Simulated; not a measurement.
# BaTiO3: from the start to rest, part 2 of 2

Aim: in BaTiO3, a borrowed structure type, volume estimated, relax cell and atoms, then read levels, charges and fields where it ends.

DFT, PBE, spin-orbit coupling, plane waves, PAW. Relaxing cell and atoms. Earlier steps stand in the parts before.

## 3. More of the same log

Output, continued:

```text
the starting moments were not kept: the SCF closed with an absolute magnetisation of 2.1e-6 μB, where they sum to 1 μB in size (1 site). That is at most 0.1 of that sum. Measured as dr2_m measures the in/out step, that magnetisation stands 1.0e-12 eV from none, at or under the dr2_threshold of 5.0e-7 eV: it is no larger than a step whose dr2_m would equal this threshold.
SCF 2 converged in 8 iterations: F = -10164.408431 eV  dr2 = 1.34e-8
relax step   2: F+E_penalty+E_count = -10164.40843094 eV  Δ(F+E_penalty+E_count) = -2.402e-1 eV  max|allowed force component| = 1.060e-25 eV/Å  Δτ_max = 0.0000 Å  P = +2.377 GPa  Ω = 64.166 Å³  energy of the carried Pulay correction = +2.189e-2 eV  (8 SCF iters, dr2 threshold 5.00e-7 eV, accepted)
Crystal: 5 atoms, lattice volume = 65.206 Å³
Basis set: ecut = 420 eV, 1309 PW (Γ), exchange–correlation on 60×60×60 points (8 copies of the dense FFT grid, shifted against one another)
Projection manifold: j_resolved (fully-relativistic pseudo-atomic orbitals)
iter 1 solved again at ethr=5.24e-6 eV; its pass at ethr=3.10e-3 eV (dr2=2.09e-3 eV) is discarded
SCF iter   1: F=—  HF=-10164.411656 eV  |F-HF|=—  |Δ(HF+E_count)|=         —  Δρ=1.99e-3  dr2=2.19e-3  dr2_m=6.88e-5  ethr=5.24e-6  |M|=1.35e-6 ∫|m|=3.92e-3 μB  |m|>n=0.0e0 m-floor=0.0e0 τ_xc=2.9e-11 mc-row=0.0e0  β_m=0.30  ⟨swp⟩=1.2  Hψ=8416  notcnv=0
preconditioner: auto → Resta (q_TF=auto, 2.515 Å⁻¹)  ε∞=5.9  [insulator: Δε(μ)=1.728 eV  Ē_g=11.728 eV  σ=0.025 eV  W_gap=1.00  n_scr=18 (ndim 8)  ℏωp=26.0 eV  f_vac=0.000  D(μ)=0.00/eV (n_scr^D=0)  ε∞_Penn≈5.9]
spin=Noncollinear: Resta preconditioning applied to the charge; magnetization (m_x, m_y, m_z) channels mix plain (no charge-response kernel on spin).
SCF iter   2: F=—  HF=-10164.411321 eV  |F-HF|=—  |Δ(HF+E_count)|=   3.34e-4  S|Δr|=    0.00e0  Δρ=6.37e-4  dr2=1.48e-4  dr2_m=3.61e-5  ethr=5.24e-6  |M|=1.03e-6 ∫|m|=3.12e-3 μB  |m|>n=0.0e0 m-floor=0.0e0 τ_xc=2.4e-9 mc-row=0.0e0  β_m=0.33  ⟨swp⟩=2.0  Hψ=2982  notcnv=0
SCF iter   3: F=—  HF=-10164.411338 eV  |F-HF|=—  |Δ(HF+E_count)|=   1.60e-5  S|Δr|=    0.00e0  Δρ=4.11e-4  dr2=6.07e-5  dr2_m=1.66e-5  ethr=3.70e-7  |M|=6.82e-7 ∫|m|=2.41e-3 μB  |m|>n=0.0e0 m-floor=0.0e0 τ_xc=2.6e-9 mc-row=0.0e0  β_m=0.58  ⟨swp⟩=2.0  Hψ=2113  notcnv=0
SCF iter   4: F=—  HF=-10164.411371 eV  |F-HF|=—  |Δ(HF+E_count)|=   3.33e-5  S|Δr|=    0.00e0  Δρ=8.33e-5  dr2=2.81e-6  dr2_m=4.73e-7  ethr=1.52e-7  |M|=1.12e-7 ∫|m|=8.17e-4 μB  |m|>n=0.0e0 m-floor=0.0e0 τ_xc=4.8e-10 mc-row=0.0e0  β_m=0.74  ⟨swp⟩=2.0  Hψ=3600  notcnv=0
iter 5 did not close the SCF: its close was put off for a magnetic moment that had not settled (scf_convergence_deferred on its scf_iter line)
SCF iter   5: F=-10164.411374 eV  HF=-10164.411374 eV  |F-HF|=1.63e-7  |Δ(HF+E_count)|=   3.44e-6  S|Δr|=    0.00e0  Δρ=2.08e-5  dr2=2.12e-7  dr2_m=3.85e-8  ethr=1.25e-9  |M|=5.84e-9 ∫|m|=2.12e-4 μB  |m|>n=0.0e0 m-floor=0.0e0 τ_xc=3.7e-12 mc-row=0.0e0  β_m=0.87  ⟨swp⟩=10.8  Hψ=15810  notcnv=0
iter 6 did not close the SCF: its close was put off for a magnetic moment that had not settled (scf_convergence_deferred on its scf_iter line)
SCF iter   6: F=-10164.411375 eV  HF=-10164.411375 eV  |F-HF|=1.18e-8  |Δ(HF+E_count)|=   2.43e-7  S|Δr|=    0.00e0  Δρ=6.57e-6  dr2=2.07e-8  dr2_m=5.16e-10  ethr=5.29e-10  |M|=1.44e-9 ∫|m|=2.15e-5 μB  |m|>n=0.0e0 m-floor=0.0e0 τ_xc=3.7e-14 mc-row=0.0e0  β_m=0.85  ⟨swp⟩=6.0  Hψ=13219  notcnv=0
SCF iter   7: F=-10164.411375 eV  HF=-10164.411375 eV  |F-HF|=1.11e-8  |Δ(HF+E_count)|=   2.26e-9  S|Δr|=    0.00e0  Δρ=4.99e-6  dr2=1.38e-8  dr2_m=7.70e-11  ethr=5.18e-11  |M|=1.01e-9 ∫|m|=9.36e-6 μB  |m|>n=0.0e0 m-floor=0.0e0 τ_xc=6.2e-15 mc-row=0.0e0  ⟨swp⟩=5.1  Hψ=11712  notcnv=0
the search or the solves at the SCF's close seem to have found levels that the self-consistency loop had missed (the run counts 4). By its estimate they hold under 1e-12 electrons; where the run keeps them, the occupations were computed again with them
the starting moments were not kept: the SCF closed with an absolute magnetisation of 9.3e-6 μB, where they sum to 1 μB in size (1 site). That is at most 0.1 of that sum. Measured as dr2_m measures the in/out step, that magnetisation stands 2.0e-11 eV from none, at or under the dr2_threshold of 5.0e-7 eV: it is no larger than a step whose dr2_m would equal this threshold.
SCF 3 converged in 7 iterations: F = -10164.411375 eV  dr2 = 1.38e-8
relax step   3: F+E_penalty+E_count = -10164.41137450 eV  Δ(F+E_penalty+E_count) = -2.944e-3 eV  max|allowed force component| = 7.290e-25 eV/Å  Δτ_max = 0.0000 Å  P = -0.335 GPa  Ω = 65.206 Å³  energy of the carried Pulay correction = +1.833e-2 eV  (7 SCF iters, dr2 threshold 5.00e-7 eV, accepted)
[... 15 lines left out ...]
relax step   4: F+E_penalty+E_count = -10164.41195668 eV  Δ(F+E_penalty+E_count) = -5.822e-4 eV  max|allowed force component| = 1.037e-24 eV/Å  Δτ_max = 0.0000 Å  P = -0.008 GPa  Ω = 65.075 Å³  energy of the carried Pulay correction = +1.877e-2 eV  (6 SCF iters, dr2 threshold 2.80e-7 eV, accepted)
[... 15 lines left out ...]
relax step   5: F+E_penalty+E_count = -10164.40031754 eV  Δ(F+E_penalty+E_count) = +1.164e-2 eV  max|allowed force component| = 1.704e-26 eV/Å  Δτ_max = 0.0000 Å  P = -0.364 GPa  Ω = 65.075 Å³  stress off target by 3.64e-1 GPa  SCF on the basis re-selected at this cell (its energy is not comparable with the rows above)  (7 SCF iters)
[... 16 lines left out ...]
relax step   6: F+E_penalty+E_count = -10164.40096309 eV  Δ(F+E_penalty+E_count) = -6.456e-4 eV  max|allowed force component| = 1.654e-25 eV/Å  Δτ_max = 0.0000 Å  P = +0.005 GPa  Ω = 64.931 Å³  energy of the carried Pulay correction = +4.830e-4 eV  (6 SCF iters, dr2 threshold 3.32e-7 eV, accepted)
Projection manifold: j_resolved (fully-relativistic pseudo-atomic orbitals)
iter 1 solved again at ethr=2.30e-7 eV; its pass at ethr=3.10e-3 eV (dr2=9.20e-5 eV) is discarded
SCF iter   1: F=—  HF=-10164.400175 eV  |F-HF|=—  |Δ(HF+E_count)|=         —  Δρ=2.97e-5  dr2=9.13e-8  dr2_m=9.41e-12  ethr=2.30e-7  |M|=3.12e-8 ∫|m|=2.99e-6 μB  |m|>n=0.0e0 m-floor=0.0e0 τ_xc=7.9e-15 mc-row=0.0e0  β_m=0.30  ⟨swp⟩=3.0  Hψ=15778  notcnv=0
preconditioner: auto → Resta (q_TF=auto, 2.517 Å⁻¹)  ε∞=5.9  [insulator: Δε(μ)=1.767 eV  Ē_g=11.770 eV  σ=0.025 eV  W_gap=1.00  n_scr=18 (ndim 8)  ℏωp=26.1 eV  f_vac=0.000  D(μ)=0.00/eV (n_scr^D=0)  ε∞_Penn≈5.9]
spin=Noncollinear: Resta preconditioning applied to the charge; magnetization (m_x, m_y, m_z) channels mix plain (no charge-response kernel on spin).
SCF iter   2: F=—  HF=-10164.400176 eV  |F-HF|=—  |Δ(HF+E_count)|=   9.95e-7  S|Δr|=    0.00e0  Δρ=1.96e-5  dr2=3.57e-8  dr2_m=5.87e-12  ethr=2.28e-10  |M|=2.19e-10 ∫|m|=2.45e-6 μB  |m|>n=0.0e0 m-floor=0.0e0 τ_xc=9.5e-15 mc-row=0.0e0  β_m=0.45  ⟨swp⟩=2.7  Hψ=3682  notcnv=0
SCF iter   3: F=—  HF=-10164.400176 eV  |F-HF|=—  |Δ(HF+E_count)|=   5.79e-8  S|Δr|=    0.00e0  Δρ=9.65e-6  dr2=7.95e-9  dr2_m=2.27e-12  ethr=8.91e-11  |M|=1.55e-10 ∫|m|=1.61e-6 μB  |m|>n=0.0e0 m-floor=0.0e0 τ_xc=2.2e-15 mc-row=0.0e0  β_m=0.58  ⟨swp⟩=2.2  Hψ=3396  notcnv=0
SCF iter   4: F=-10164.400176 eV  HF=-10164.400176 eV  |F-HF|=3.18e-10  |Δ(HF+E_count)|=   1.94e-8  S|Δr|=    0.00e0  Δρ=1.25e-6  dr2=2.46e-10  dr2_m=3.11e-13  ethr=1.00e-12  |M|=4.98e-11 ∫|m|=6.49e-7 μB  |m|>n=0.0e0 m-floor=0.0e0 τ_xc=6.5e-17 mc-row=0.0e0  ⟨swp⟩=6.3  Hψ=10895  notcnv=0
the starting moments were not kept: the SCF closed with an absolute magnetisation of 6.4e-7 μB, where they sum to 1 μB in size (1 site). That is at most 0.1 of that sum. Measured as dr2_m measures the in/out step, that magnetisation stands 9.6e-14 eV from none, at or under the dr2_threshold of 2.5e-10 eV: it is no larger than a step whose dr2_m would equal this threshold.
SCF 7 converged in 4 iterations: F = -10164.400176 eV  dr2 = 2.46e-10
relax step   7: F+E_penalty+E_count = -10164.40017561 eV  Δ(F+E_penalty+E_count) = +7.875e-4 eV  max|allowed force component| = 3.360e-26 eV/Å  Δτ_max = 0.0000 Å  P = -0.003 GPa  Ω = 64.931 Å³  stress off target by 3.39e-3 GPa  SCF on the basis re-selected at this cell (its energy is not comparable with the rows above)  (4 SCF iters)
basis re-selected at this cell: Δ(F+E_penalty+E_count) = +7.875e-4 eV, ΔP = -0.008 GPa vs the last step (what re-selecting the basis moved, of the pressure what is left beyond the Pulay correction that the steps carried, after the strain that the cell walked since its last selection, with what the two solves' SCF thresholds leave and, on support functions, any second-order correction that the steps lacked; it is no measure of the basis error at this ecutwfc). This SCF's stress stands 3.39e-3 GPa from its target on what of the cell is left free (relax.cell.stress_tol is 5.00e-2 GPa) and its largest allowed force component is 3.36e-26 eV/Å (relax.f_tol is 3.00e-2 eV/Å): within both
SCF converged after 4 iterations
Stability not checked: this state was not tested for a lower state beside it, because cold or Methfessel-Paxton smearing, or corrected tetrahedra, fill the levels in a way that the test cannot read (fill_not_monotonic; see scf.lower_state_search)
Magnetization: |M| = 0.0000 μB,  M = (-0.0000, -0.0000, +0.0000) μB
Absolute magnetization: 0.0000 μB (∫|m|, with the PAW one-centre terms)
  site 0: m = (-0.0000, +0.0000, +0.0000) μB, |m| = 0.0000 μB  (R = 0.83 Å)
  site 1: m = (+0.0000, +0.0000, -0.0000) μB, |m| = 0.0000 μB  (R = 0.83 Å)
  site 2: m = (+0.0000, -0.0000, -0.0000) μB, |m| = 0.0000 μB  (R = 0.83 Å)
  site 3: m = (+0.0000, +0.0000, -0.0000) μB, |m| = 0.0000 μB  (R = 0.83 Å)
  site 4: m = (+0.0000, -0.0000, +0.0000) μB, |m| = 0.0000 μB  (R = 1.17 Å)
Free energy (F): -10164.400176 eV
Harris-Foulkes:  -10164.400176 eV  (|F-HF|=3.18e-10)
Internal energy: -10164.400176 eV  (E = F + TS)
E sigma→0 (E₀):  -10164.400176 eV
Fermi energy:    11.032970 eV
Step filling:    the computed levels leave a gap of 1.7673 eV = 70.1 smearing widths at the electron count; against every level under it full and every level over it empty, smearing changes F+E_penalty+E_count by +0.00e0 meV and its σ→0 estimate by +0.00e0 meV
--- Per-component energies (eV) ---
  E_band       = -147.771533
  E_kinetic    = 968.567124
  E_local      = -2109.120302  (includes V_loc(G=0)·N_el)
  E_nonlocal   = 203.265933
  E_hartree    = 821.942093
  E_xc         = -491.115260
  E_vxc        = -545.611514  (∫ρ·V_xc dr)
  E_paw        = -6748.865945  (= ΣΔE_a)
  E_vpaw       = -308.763817  (= ΣTr[D̂ρ^β])
  E_aug_tail   = 0.007357  (compensation charges beyond the density's cutoff)
  E_ewald      = -2809.081175
  E_smearing   = -0.000000  (= −TS)
  E_closure    = -0.000000  (closes the sum)
  Σ components = -10164.400176   (vs F -10164.400176, Δ=0.00e0)
--- Forces (eV/Å), atoms counted from 1 ---
  atom   1  Ti    -0.00000000     0.00000000     0.00000000
  atom   2  O      0.00000000     0.00000000     0.00000000
  atom   3  O     -0.00000000    -0.00000000     0.00000000
  atom   4  O      0.00000000     0.00000000     0.00000000
  atom   5  Ba     0.00000000     0.00000000     0.00000000
  max |Σ_I F_I| component: 2.58e-26 eV/Å
--- Stress (GPa, compression-positive) ---
       -0.003386       0.000000       0.000000
        0.000000      -0.003386       0.000000
        0.000000       0.000000      -0.003391
  P = ⅓ Tr σ = -0.0034 GPa (-0.034 kbar)
--- Band table (eV; the first three rows and the last of 40) ---
  k-point 0: bands = ["-46.4736", "-46.4736", "-23.1311", "-23.1311", "-22.4713", "-22.4713", "-22.4713", "-22.4713", "-14.5062", "-14.5062", "-6.6874", "-6.6874", "-6.0172", "-6.0172", "-6.0172", "-6.0172", "-1.0635", "-1.0635", "0.8503", "0.8503", "0.8503", "0.8503", "7.7150", "7.7150", "7.9332", "7.9332", "7.9332", "7.9332", "9.0314", "9.0314", "9.0314", "9.0314", "9.0468", "9.0468", "9.9195", "9.9195", "10.0538", "10.0538", "10.0538", "10.0538", "11.8988", "11.8988", "11.8988", "11.8988", "11.9299", "11.9299", "14.0085", "14.0085", "14.0085", "14.0085"]
  k-point 1: bands = ["-46.4734", "-46.4734", "-23.1345", "-23.1345", "-22.4795", "-22.4795", "-22.4707", "-22.4707", "-14.4781", "-14.4781", "-6.7056", "-6.7056", "-6.0094", "-6.0094", "-5.9914", "-5.9914", "-1.0097", "-1.0097", "0.8961", "0.8961", "0.9327", "0.9327", "7.4129", "7.4129", "7.7461", "7.7461", "7.8500", "7.8500", "8.7562", "8.7562", "8.7801", "8.7801", "8.8287", "8.8287", "9.3879", "9.3879", "9.7957", "9.7957", "9.8681", "9.8681", "11.9388", "11.9388", "12.3999", "12.3999", "12.4219", "12.4219", "14.0096", "14.0096", "14.6854", "14.6854"]
  k-point 2: bands = ["-46.4730", "-46.4730", "-23.1417", "-23.1417", "-22.4955", "-22.4955", "-22.4697", "-22.4697", "-14.4208", "-14.4208", "-6.8219", "-6.8219", "-5.9937", "-5.9937", "-5.8406", "-5.8406", "-0.9067", "-0.9067", "0.9918", "0.9918", "1.1011", "1.1011", "6.6003", "6.6003", "7.5450", "7.5450", "7.5937", "7.5937", "8.3861", "8.3861", "8.4649", "8.4649", "8.4782", "8.4782", "8.5686", "8.5686", "9.5397", "9.5397", "9.5891", "9.5891", "12.0009", "12.0009", "13.2138", "13.2138", "13.2377", "13.2377", "14.0120", "14.0120", "15.6226", "15.6226"]
  k-point 39: bands = ["-46.4713", "-46.4713", "-23.1703", "-23.1703", "-22.5159", "-22.5159", "-22.5159", "-22.5159", "-14.2538", "-14.2538", "-5.8105", "-5.8105", "-5.7855", "-5.7855", "-5.7855", "-5.7855", "-1.6049", "-1.6049", "0.0825", "0.0825", "0.0825", "0.0825", "5.7084", "5.7084", "6.3633", "6.3633", "6.3633", "6.3633", "7.4869", "7.4869", "7.9392", "7.9392", "7.9392", "7.9392", "10.1132", "10.1132", "10.1315", "10.1315", "10.1315", "10.1315", "14.2517", "14.2517", "14.2517", "14.2517", "14.2643", "14.2643", "16.8845", "16.8845", "16.8845", "16.8845"]
--- Relaxed structure (5 steps of the walk, 5 accepted, 2 SCFs on fresh bases) ---
  F+E_penalty+E_count = -10164.40017561 eV   max|allowed force component| = 3.360e-26 eV/Å   (the final SCF, on the basis selected at the relaxed cell)
  cell:  # Å, volume = 64.9308 Å³
    - [4.0192982847624705, 3.926768266280622e-34, 0.0]
    - [3.926768266280622e-34, 4.0192982847624705, 0.0]
    - [0.0, 0.0, 4.019298392897496]
  atoms:
    - { symbol: Ti, position: [0.49999999999999994, 0.49999999999999994, 0.49999999999999994] }
    - { symbol: O, position: [0.49999999999999994, 0.49999999999999994, 0.0] }
    - { symbol: O, position: [1.30917852748553e-36, 0.49999999999999994, 0.49999999999999994] }
    - { symbol: O, position: [0.49999999999999994, -1.0691058840368783e-50, 0.49999999999999994] }
    - { symbol: Ba, position: [-4.509391202924096e-36, -1.2728119009306056e-36, 0.0] }
--- Löwdin populations: 5 sites ---
  site symbol       q [e]
     0     Ti     10.7757
     1      O      6.8798
     2      O      6.8798
     3      O      6.8798
     4     Ba      8.2289
  spilling = 0.008900 (of n_electrons = 40.000000)
--- Bader charges: 5 sites ---
  site symbol  charge [e]  shift [e]  m_x [muB]  m_y [muB]  m_z [muB]
     0     Ti      2.2178     0.0024     0.0000     0.0000     0.0000
     1      O     -1.2520     0.0008     0.0000     0.0000     0.0000
     2      O     -1.2520     0.0008     0.0000     0.0000     0.0000
     3      O     -1.2520     0.0008     0.0000     0.0000     0.0000
     4     Ba      1.5381     0.0000     0.0000     0.0000     0.0000
  estimated error of the sums over rays = 3.3e-4 e
```

Run time: 3.2 min. Hardware: 2 threads of an x86-64 CPU, shared host; peak memory 0.82 GiB.

Relaxation path:

```tsv
step	energy from step 1 (eV/cell)	largest force component (eV/Å)	pressure (GPa)	volume (Å³)
1	0.0000	0.0000	-11.64	70.83
2	-0.2402	0.0000	2.38	64.17
3	-0.2431	0.0000	-0.33	65.21
4	-0.2437	0.0000	-0.01	65.08
5	-0.2321	0.0000	-0.36	65.08
6	-0.2327	0.0000	0.00	64.93
7	-0.2319	0.0000	0.00	64.93
```

Step 1 is the start. Steps 5, 7 repeat the geometry before on a plane-wave basis chosen anew for that cell, so the energy can jump there without any move; the table keeps such jumps.

| input's cell | before | after | change |
| --- | --- | --- | --- |
| a (Å) | 4.137 | 4.019 | -2.9 % |
| b (Å) | 4.137 | 4.019 | -2.9 % |
| c (Å) | 4.137 | 4.019 | -2.9 % |
| volume (Å³/atom) | 14.17 | 12.99 | -8.3 % |

## 4. States by energy

Counts of states in windows (eV from the Fermi level; Gaussian smearing of 0.1 eV), total and projected:

```tsv
from	to	total	Ba p	O p	Ti d
-5.0	-4.5	1.48	0.00	1.06	0.27
-4.5	-4.0	2.02	0.02	1.40	0.51
-4.0	-3.5	2.32	0.04	1.85	0.30
-3.5	-3.0	3.21	0.15	2.45	0.49
-3.0	-2.5	1.61	0.04	1.28	0.23
-2.5	-2.0	1.27	0.01	1.12	0.06
-2.0	-1.5	3.57	0.06	3.28	0.11
-1.5	-1.0	2.00	0.03	1.90	0.04
-1.0	-0.5	0.20	0.00	0.20	0.00
-0.5	0.0	0.00	0.00	0.00	0.00
0.0	0.5	0.00	0.00	0.00	0.00
0.5	1.0	0.11	0.00	0.00	0.11
1.0	1.5	0.57	0.00	0.05	0.50
1.5	2.0	0.82	0.00	0.11	0.69
2.0	2.5	1.96	0.00	0.38	1.52
```

On the mesh the valence top lies at -0.90 eV and the conduction bottom at 0.87 eV on this scale. The bands computed are complete only to about 3.0 eV above the Fermi level.

## 5. How the electrons are shared

By element, from the tables in the log (a charge is positive for electrons lost): Löwdin charges also hold the electrons that the projection spills.

```tsv
element	atoms	Bader charge (e)	Bader volume (Å³)	Löwdin charge (e)
Ti	1	+2.22	7.3	+1.22
O	3	-1.25	12.4	-0.88
Ba	1	+1.54	20.6	+1.77
```

The Löwdin projection spills 0.9 % of the electrons and depends on the orbitals chosen; where it disagrees with Bader's partition, neither is an observable.

## 6. Real-space fields

Maps in the plane spanned by b and c at height 0.500 along a (axes of the input's cell), one cell: b runs left to right (12 points from zero), c bottom to top (12 points), 90° apart. Inside the augmentation spheres the fields are the smooth ones. The potential's zero is the program's own.

Valence density. Ten steps from '0' (0.04 e/Å³) to '9' (10.00 e/Å³), finer at the low end (step k begins (100^(k/10) - 1)/99 of the way up):
```
000247874200
000135553100
221123432112
543235753234
875358985357
985479997458
875358985357
543235753234
221123432112
000135553100
000247874200
000258985200
```

Electrostatic energy of an electron. Ten even steps from '0' (-47.40 eV) to '9' (14.70 eV):
```
999993239999
999998689999
999998789999
799975457999
238853235883
026742224762
238853235883
799975457999
999998789999
999998689999
999993239999
999972027999
```

Atoms within 0.2 Å of the plane, in fractions of b and c: Ti at (0.50, 0.50), O at (0.50, 0.00), O at (1.00, 0.50).

Scans along the contacts give these minima of the density:

```tsv
contact	length (Å)	minimum at (fraction)	density (e/Å³)
Ti1–O2	2.010	deep in a PAW sphere	–
```

## 7. What came out

This closing draws on all 2 parts.

| quantity | value |
| --- | --- |
| moves | 4 |
| energy gained | 48.9 meV/atom |
| largest move | 0.00 Å |
| space group (0.01 Å), before / after | Pm-3m / Pm-3m |
| cell | a = 4.019 Å, b = 4.019 Å, c = 4.019 Å, α = 90.00°, β = 90.00°, γ = 90.00° |
| volume | 12.99 Å³/atom (-8.3 %) |
| pressure at the end | 0.00 GPa |
| formation energy (elements from separate runs) | -3.09 eV/atom |
| gap (mesh) | 1.77 eV, indirect |
| least direct gap | 1.84 eV |
| Bader charges | Ti +2.22, O -1.25, Ba +1.54 e |
| moments | none |

In words: The volume shrank by 8.3 %, and the atoms end where they began within the cell; the energy fell by 48.9 meV per atom. With 8 symmetry operations imposed, the end may be a saddle point towards distortions that break them. There is a gap of 1.77 eV, with the least direct gap at 1.84 eV; within 0.7 eV of the edges the states project mainly on O p (95 %) below and Ti d (91 %) above. A semilocal functional usually gives too small a gap. By Bader's partition Ti gives up most (+2.22 e) and O takes most (-1.25 e). The state carries no moments.
